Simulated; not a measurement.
A series in volume per atom on HfIr₃

Results calculated with an electronic-structure code, not measured. Plane-wave density functional theory, PAW datasets, Gaussian smearing 0.05 eV: one cell in which all forces lie under 0.002 eV/angstrom; stress (xx yy zz yz xz xy) and pressure positive in compression; site moments are of spin alone; formation energy from the elements run alike, uncorrected.

Cell of the first row (space group Pm-3m, No. 221):
```
cell vectors (Å)
   3.8709     0.0000     0.0000
   0.0000     3.8709     0.0000
   0.0000     0.0000     3.8709
atoms (fractions of the cell vectors)
Hf  0.00000  0.00000  0.00000
Ir  0.00000  0.50000  0.50000
Ir  0.50000  0.50000  0.00000
Ir  0.50000  0.00000  0.50000
```

Settings of every row: paw set soft_2; functional PBEsol; spin treatment none; moment partition spheres; spin axis none; wave cutoff 420 eV; k mesh 8x8x8; SCF start atoms; lower state search light; symmetry use detected.

Atom first moment, atom hubbard u: 0 on all atoms.

Limits: formation energy without spin-orbit coupling on heavy elements.

| row | volume per atom (Å³) | formation energy (eV per atom) | pressure (GPa) |
| --- | --- | --- | --- |
| 1 | 14.5 | -0.7475 | 13.75 |
| 2 | 14.802 | -0.7664 | 6.48 |
| 3 | 14.929 | -0.7704 | 3.67 |
| 4 | 15.104 | ? | ? |
| 5 | 15.28 | -0.7705 | -3.44 |
| 6 | 15.406 | -0.7668 | -5.79 |
| 7 | 15.622 | -0.7565 | -9.53 |
| 8 | 15.708 | -0.7509 | -10.95 |

Question: what formation energy should row 4 give?

Worked fit of formation energy. Take u = (V_r/V)^(2/3) − 1 with V_r = 15.28 Å³ an atom, which is twice the finite (Eulerian) strain; such expansions in the strain, on which the Birch-Murnaghan equation of state is built, carry the rest volume and the bulk modulus. The shown rows have u = 0.03555, 0.02141, 0.01561, 0, -0.00546, -0.01465, -0.01825. Least squares give formation energy = −0.77051 − 0.4909 × u + 31.995 × u² eV per atom; a straight line predicts inner rows, each left out in turn, worse (root mean square 0.0088 against 6.5e-05 eV per atom). The rows lie off it by 0.0000, 0.0000, 0.0000, 0.0000, 0.0001, 0.0000, 0.0000. The withheld row has u = 0.00775, so the fit gives −0.77051 − 0.4909 × (0.00775) + 31.995 × (0.00775)² = -0.7724 eV per atom.

The calculation gave -0.7724 eV per atom. The fit meets it to the printed digit.

The other values of row 4: pressure 0.00 GPa.

Cost: 8 timed runs behind this (PBEsol single point; inputs of 4 atoms) took 2.8 to 3.6 s of wall time each (median 2.9 s), on 2 to 4 threads of Arm Neoverse V2 (where recorded). Launch command of the longest: `dft run input.yaml --threads 2 --pin off --max-ram 2662MiB --backend cpu --events-out ev --progress --plain --runs-dir out`. Some hosts were shared, so the times are rough. The program was a development build.
